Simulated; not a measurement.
Level of theory: DFT PBE, scalar-relativistic, plane waves, PAW. Settings: cutoff 420 eV, Γ-centred meshes spaced at most about 0.3 Å⁻¹ (2π included), Gaussian smearing. No spin polarisation.

Temperature and zero-point effects are left out.

Task: Order these relaxed structures of Mg₂CdO₃ by energy, lowest first, with the energy over the lowest of them.
A.

```cif
data_structure
_symmetry_space_group_name_H-M 'Cmc2_1'
_symmetry_Int_Tables_number 36
_cell_length_a 10.2752
_cell_length_b 5.9113
_cell_length_c 5.3501
_cell_angle_alpha 90.000
_cell_angle_beta 90.000
_cell_angle_gamma 90.000
_cell_volume 324.97
loop_
_atom_site_label
_atom_site_type_symbol
_atom_site_symmetry_multiplicity
_atom_site_Wyckoff_symbol
_atom_site_fract_x
_atom_site_fract_y
_atom_site_fract_z
_atom_site_occupancy
Mg1 Mg 8 b 0.67044 0.83572 0.00244 1
Cd1 Cd 4 a 0.00000 0.82441 0.99125 1
O1 O 8 b 0.68212 0.15116 0.87491 1
O2 O 4 a 0.00000 0.80451 0.41585 1
```

B.

```cif
data_structure
_symmetry_space_group_name_H-M 'I4/mmm'
_symmetry_Int_Tables_number 139
_cell_length_a 3.1759
_cell_length_b 3.1759
_cell_length_c 13.3575
_cell_angle_alpha 90.000
_cell_angle_beta 90.000
_cell_angle_gamma 90.000
_cell_volume 134.73
loop_
_atom_site_label
_atom_site_type_symbol
_atom_site_symmetry_multiplicity
_atom_site_Wyckoff_symbol
_atom_site_fract_x
_atom_site_fract_y
_atom_site_fract_z
_atom_site_occupancy
Mg1 Mg 4 e 0.50000 0.50000 0.32976 1
Cd1 Cd 2 b 0.50000 0.50000 0.00000 1
O1 O 2 a 0.00000 0.00000 0.00000 1
O2 O 4 e 0.50000 0.50000 0.17492 1
```

C.

```cif
data_structure
_symmetry_space_group_name_H-M 'C2/c'
_symmetry_Int_Tables_number 15
_cell_length_a 5.4811
_cell_length_b 9.4636
_cell_length_c 5.4337
_cell_angle_alpha 90.000
_cell_angle_beta 109.665
_cell_angle_gamma 90.000
_cell_volume 265.41
loop_
_atom_site_label
_atom_site_type_symbol
_atom_site_symmetry_multiplicity
_atom_site_Wyckoff_symbol
_atom_site_fract_x
_atom_site_fract_y
_atom_site_fract_z
_atom_site_occupancy
Mg1 Mg 4 e 0.50000 0.91365 0.75000 1
Mg2 Mg 4 e 0.50000 0.75125 0.25000 1
Cd1 Cd 4 e 0.50000 0.57890 0.75000 1
O1 O 8 f 0.27672 0.09362 0.49196 1
O2 O 4 c 0.25000 0.75000 0.50000 1
```

Result: A (0 meV/atom), C (31 meV/atom), B (67 meV/atom). Forms: A Cmc2_1; C C2/c; B I4/mmm. Counting O atoms around Cd and Mg (those within 1.25 times the shortest such distance or 1.15 times the sum of covalent radii, 1.27 where that leaves under three): A has Mg 4, Cd 4; C has Mg 6, Cd 6; B has Mg 6, Cd 6. All come from invented guesses.

Cells relaxed within their symmetry can be saddle points. Some structure types and database cells were kept out of the candidates from the start, so a known form may be missing.
